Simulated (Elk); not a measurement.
## Au (bcc type) with the speed of light scaled

```
Au
1.0
    -1.60571    1.60571    1.60571
     1.60571   -1.60571    1.60571
     1.60571    1.60571   -1.60571
Au
1
Direct
  0.00000 0.00000 0.00000
```

The cell is a prototype at a set volume, not relaxed; it needn't be the stable phase.

All numbers are LDA results (scalar-relativistic) from Elk 11.2.3 (with local patches), with a Γ-centred 17×17×17 k mesh, Fermi–Dirac smearing of 0.082 eV, R·Kmax = 7.5, lmax = 8, sphere radii Au 2.50 bohr, no spin polarisation. Methods: all-electron APW+lo with Dirac cores.

Spin–orbit coupling is left out of the bands (the Dirac cores keep it), which matters for the heavy atoms. Elk's basis wasn't converged run by run.

The speed of light is multiplied by the factor in the first column at a fixed cell: 100 is the non-relativistic limit, and factors under 1 make relativity stronger than in nature. Core levels are depths below the Fermi level (valence top where gapped); d and s states are counted within 12 eV under the Fermi level.

```json
{"c/c0": "0.85", "N(EF), interpolated DOS (states/eV/atom)": "0.33", "Au 5s (eV)": "119.2", "Au 4p splitting (eV)": "152.14", "centre of filled d (eV)": "-3.61", "filled s in the sphere (e)": "0.64", "sphere electrons − Z, Au": "-1.530"}
{"c/c0": "0.9", "N(EF), interpolated DOS (states/eV/atom)": "0.30", "Au 5s (eV)": "113.5", "Au 4p splitting (eV)": "129.19", "centre of filled d (eV)": "-3.78", "filled s in the sphere (e)": "0.58", "sphere electrons − Z, Au": "-1.528"}
{"c/c0": "1", "N(EF), interpolated DOS (states/eV/atom)": "0.28", "Au 5s (eV)": "105.7", "Au 4p splitting (eV)": "97.30", "centre of filled d (eV)": "-4.04", "filled s in the sphere (e)": "0.52", "sphere electrons − Z, Au": "-1.520"}
{"c/c0": "3", "N(EF), interpolated DOS (states/eV/atom)": "0.25", "Au 5s (eV)": "83.9", "Au 4p splitting (eV)": "8.53", "centre of filled d (eV)": "-5.29", "filled s in the sphere (e)": "0.37", "sphere electrons − Z, Au": "?"}
{"c/c0": "100", "N(EF), interpolated DOS (states/eV/atom)": "0.25", "Au 5s (eV)": "81.8", "Au 4p splitting (eV)": "0.01", "centre of filled d (eV)": "?", "filled s in the sphere (e)": "0.36", "sphere electrons − Z, Au": "-1.473"}
```

(1) What belongs in the row "3", column "sphere electrons − Z, Au"?

(2) Give the missing entry: row "100", column "centre of filled d (eV)".

## Answers

(1) -1.479.

(2) -5.46.

Time and hardware: 5 timed runs behind this took 34 to 36 s of wall time each (median 35 s), on one thread of Arm Neoverse V1. Launch command: `OMP_NUM_THREADS=1 elk`. The hosts were shared with other jobs.
